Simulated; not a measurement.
The calculation used DFT PBE, scalar-relativistic, plane waves, PAW. Settings: cutoff 420 eV, Γ-centred meshes spaced at most about 0.3 Å⁻¹, and about 0.25 Å⁻¹ or finer for metals (2π included), Gaussian smearing. No spin polarisation in the final relaxations.

Temperature and zero-point effects are left out.

Two forms of GaSe3 were relaxed alike.

A.

```yaml
crystal:
  lattice:
    - [5.04113, 0.00000, 0.00000]
    - [0.00000, 5.04113, 0.00000]
    - [0.00000, 0.00000, 5.04113]
  atoms:
    - { symbol: Ga, position: [0.00000, 0.00000, 0.00000] }
    - { symbol: Se, position: [0.50000, 0.00000, 0.00000] }
    - { symbol: Se, position: [0.00000, 0.50000, 0.00000] }
    - { symbol: Se, position: [0.00000, 0.00000, 0.50000] }
```

B.

```yaml
crystal:
  lattice:
    - [7.56277, 0.00000, 0.00000]
    - [-3.78139, 6.54955, 0.00000]
    - [0.00000, 0.00000, 3.58193]
  atoms:
    - { symbol: Ga, position: [0.66667, 0.33333, 0.25000] }
    - { symbol: Ga, position: [0.33333, 0.66667, 0.75000] }
    - { symbol: Se, position: [0.36472, 0.18236, 0.75000] }
    - { symbol: Se, position: [0.81764, 0.18236, 0.75000] }
    - { symbol: Se, position: [0.81764, 0.63528, 0.75000] }
    - { symbol: Se, position: [0.63528, 0.81764, 0.25000] }
    - { symbol: Se, position: [0.18236, 0.81764, 0.25000] }
    - { symbol: Se, position: [0.18236, 0.36472, 0.25000] }
```

Task: Which is lower in energy, and by how much?

Result: B is lower, by 0.38 eV/atom. A has the ReO3 type, space group Pm-3m (No. 221), 32.0 Å³/atom and no gap on its mesh; B has space group P6_3/mmc (No. 194), 22.2 Å³/atom and no gap. The denser one is the lower, and pressure would at first widen the difference. Even the lower one lies +0.08 eV/atom against the reference forms of the elements (uncorrected), so neither is stable at this level. In A, Ga is surrounded by 6 Se at 2.52 Å; around Se lie 2 Ga at 2.52 Å. In B, Ga has 6 Se at 2.67 Å; Se is surrounded by 2 Ga at 2.67 Å and 4 Se at 2.99 Å. Both come from invented guesses. A third cell relaxed alike, in Im-3m, lies 153 meV/atom below the lower of the two.

In Pm-3m an odd number of electrons in the primitive cell allows no gap without spin; a larger cell or a magnetic state could open one. A magnetic state wasn't ruled out in cells without spin, among them Pm-3m. Cells relaxed within their symmetry can be saddle points.

Cost: 3 of the runs behind this (PBE cell relaxation; inputs of 4 to 8 atoms) needed 59 s to 6.2 min of wall time each, on one thread of Intel Xeon at 2.5 GHz (Skylake/Cascade Lake). Launch command: `dft run input.yaml --threads 1 --pin off --max-ram 2560MiB --backend cpu --events-out ev --progress --plain --runs-dir out`. The hosts were shared with other jobs. The program was a development build.
